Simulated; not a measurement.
LaCuSeO, a strained cell with displaced atoms

```
CELL_PARAMETERS angstrom
3.95750 -0.04769 0.04745
-0.04769 3.99761 0.07887
0.10263 0.17060 8.87658
ATOMIC_POSITIONS crystal
Cu 0.20411 0.76889 0.48789
Cu 0.75756 0.23435 0.51371
La 0.27189 0.25541 0.13761
La 0.74683 0.75651 0.85925
Se 0.28029 0.23711 0.67087
Se 0.74929 0.76660 0.33883
O 0.26253 0.74438 0.00240
O 0.75836 0.25850 0.99325
```

Single point with PBE, collinear spin. Cutoff 420 eV, PAW datasets, 5×5×2 (shifted by 0, 0.5, 0 steps) k mesh, fermi-dirac filling (width 0.1 eV).

The state carries no moments; the state need not be the lowest.

- Charges: Bader charges in e: La +1.94, Cu +0.28, Se -0.93, O -1.29. In the mean La gives up most and O takes most.
- Formation energy: -1.95 eV an atom against the elements' usual phases (free molecules for gases, crystals otherwise, with no correction for O₂ or N₂), so it is bound against them; other compounds may still compete. Relaxing would lower it.
- Stress: The pressure is 7.4 GPa (compression positive), so with the atoms held at these fractions the cell would first expand; the forces are large, so a full relaxation may end otherwise. The principal stresses 4.1, 7.2, 10.8 GPa differ, so its shape would change too.
- Band edges: Within 0.7 eV of the edges, the states project mainly on Cu d (45 %) and Se p (44 %) below the gap and on La d (36 %) and La f (29 %) above it.
- Forces: The largest is on Se6: 1.19 eV/Å, components (-0.66, -0.34, -0.94). It makes 156° with the line to a nearest neighbour, Cu1 at 2.26 Å, pointing away from it.
- Contacts: La–O at 2.26 Å: least valence density 0.59 e/Å³ and ELF 0.27 there. Cu–Se at 2.26 Å: least valence density 0.58 e/Å³ and ELF 0.36 there. Cu–Cu at 2.61 Å: least valence density 0.24 e/Å³ and ELF 0.20 there. Both are smooth PAW fields, read partly inside the augmentation spheres.
- Electronic structure: The gap on the k mesh is 1.75 eV; the mesh may miss the band edges, so the true gap of this level can be smaller.

Origin: a strained cell with displaced atoms, so it need not be a known compound. Caveats: an odd or shifted mesh can miss the band edges, so this level's true gap may be smaller; f levels without a U or exact exchange are poorly placed.

Cost: the run behind this (8 atoms in its input) took 3.1 min of wall time on one thread (processor not recorded). The program was a development build.
